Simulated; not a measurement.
## Structure relaxation of AgAs3

The calculation used DFT PBE, scalar-relativistic, plane waves, PAW. Cutoff 420 eV, Γ-centred k mesh, Gaussian smearing, no spin polarisation in the final step.

The start puts AgAs3 on the ReO3 structure type (Pm-3m, No. 221), with Ag in place of Re, As in place of O, at a guessed volume.

```xyz
4
Lattice="4.6954 0.0000 0.0000 0.0000 4.6954 0.0000 0.0000 0.0000 4.6954" Properties=species:S:1:pos:R:3 pbc="T T T"
Ag    0.0000    0.0000    0.0000
As    2.3477    0.0000    0.0000
As    0.0000    2.3477    0.0000
As    0.0000    0.0000    2.3477
```

Cell and atoms relax at zero pressure; the relaxation can't lower the symmetry of the start. After a coarse first stage the cell is made exact in the group found at 0.06 Å.

The zero of energy is the elements' standard structures at the same level; no fitted shifts are applied.

Task: Which crystal results?

Result: It keeps Pm-3m (No. 221). The result has the ReO3 structure. Conventional cell: a = 5.073 Å. Ag is coordinated by 6 As at 2.54 Å; As is coordinated by 2 Ag at 2.54 Å.

```cif
data_structure
_symmetry_space_group_name_H-M 'Pm-3m'
_symmetry_Int_Tables_number 221
_cell_length_a 5.0727
_cell_length_b 5.0727
_cell_length_c 5.0727
_cell_angle_alpha 90.000
_cell_angle_beta 90.000
_cell_angle_gamma 90.000
_cell_volume 130.53
loop_
_atom_site_label
_atom_site_type_symbol
_atom_site_symmetry_multiplicity
_atom_site_Wyckoff_symbol
_atom_site_fract_x
_atom_site_fract_y
_atom_site_fract_z
_atom_site_occupancy
Ag1 Ag 1 a 0.00000 0.00000 0.00000 1
As1 As 3 d 0.50000 0.00000 0.00000 1
```

Task: What are its volume, energy, density and gap?

Result: The volume per atom is 32.63 Å³. The density is 4.23 g/cm³, the energy over the elements is 1.17 eV/atom and the gap on the 10×10×10 mesh is 0 eV (a metal).

The final run used a 10×10×10 mesh on its 4-atom cell and 0.10 eV smearing. For metals, differences of a few meV/atom aren't resolved. Symmetry constrained the relaxation, so the result can be a saddle point. The steps took about 60 core-seconds in all.

Cost: 3 runs of about 1 core-minutes in all, on Intel Xeon Platinum 8488C (Sapphire Rapids) (shared hosts).